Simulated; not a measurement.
# Convergence notes, G0W0 on SnS₂ (3R-MoS2 type)

SnS₂, 3R-MoS2 type, relaxed with r2SCAN+rVV10; one-shot G0W0 without spin-orbit coupling. The calculation is spin-unpolarised, and the structure need not be a phase that has been made.

```
CELL_PARAMETERS angstrom
1.78954 1.03319 6.08114
-1.78954 1.03319 6.08114
0.00000 -2.06638 6.08114
ATOMIC_POSITIONS crystal
Sn 0.00000 0.00000 0.00000
S 0.42113 0.42113 0.42113
S 0.24553 0.24553 0.24553
```

Gaps are read over the mesh points alone. G0W0 here is at a finite number of bands, screening cutoff and k mesh, not at the basis limit.
```csv
start,potentials,frequency model,mesh,empty bands,screening cutoff (eV),Kohn-Sham gap (eV),G0W0 gap (eV),rough cost
PBE,PAW,contour deformation,4×4×4,109,80,0.64,1.21,80 core-seconds
PBE,PAW,contour deformation,4×4×4,253,140,0.64,1.21,6 core-minutes
PBE,PAW,contour deformation,4×4×4,466,210,0.64,1.20,22 core-minutes
HSE06,PAW,contour deformation,4×4×4,253,140,1.45,1.63,10 core-minutes
LDA,PAW,contour deformation,4×4×4,253,140,0.45,1.12,4 core-minutes
r2SCAN,PAW,contour deformation,4×4×4,253,140,0.96,1.42,5 core-minutes
PBE,PAW,Godby-Needs pole,4×4×4,253,140,0.64,1.25,5 core-minutes
PBE,PAW,contour deformation,6×6×6,109,80,0.55,1.10,11 core-minutes
PBE,norm-conserving,contour deformation,4×4×4,253,140,0.65,1.23,8 core-minutes
```

G0W0 moves the gap on the mesh from 0.64 eV (PBE) to 1.20 eV (k = (0, 1/4, -1/4) to Γ). Renormalisation factors Z lie between 0.63 and 0.77.

Raising bands and cutoff together moves the gap by 0.00 eV (80 to 140 eV), then -0.01 eV (140 to 210 eV); the last step is small, which bounds nothing strictly. Starting from HSE06 (1.45 eV against PBE's 0.64 eV) gives 1.63 eV, +0.42 eV from G0W0@PBE at the same screening cutoff. Starting from LDA (0.45 eV against PBE's 0.64 eV) gives 1.12 eV, -0.09 eV from G0W0@PBE at the same screening cutoff. Starting from r2SCAN (0.96 eV against PBE's 0.64 eV) gives 1.42 eV, +0.21 eV from G0W0@PBE at the same screening cutoff. The Godby-Needs plasmon pole differs from contour deformation by +0.04 eV. A 6×6×6 mesh in place of 4×4×4 changes the opening over PBE by -0.01 eV (the gap on the mesh by -0.11 eV, the PBE gap by -0.09 eV). Norm-conserving potentials (wave cutoff 980 eV against 420 eV) shift the quasiparticle gap by +0.02 eV and the PBE gap by +0.01 eV. On these meshes the dielectric constant comes out too large, which adds an error that these runs don't bound. r2SCAN runs take a wave cutoff of 500 eV.

Coordinates of k points refer to the reciprocal vectors of the primitive cell of the runs.

Hardware for the timed runs behind this: 2 threads of Intel Xeon Platinum 8488C (Sapphire Rapids). The hosts were shared with other jobs. The program was a development build.
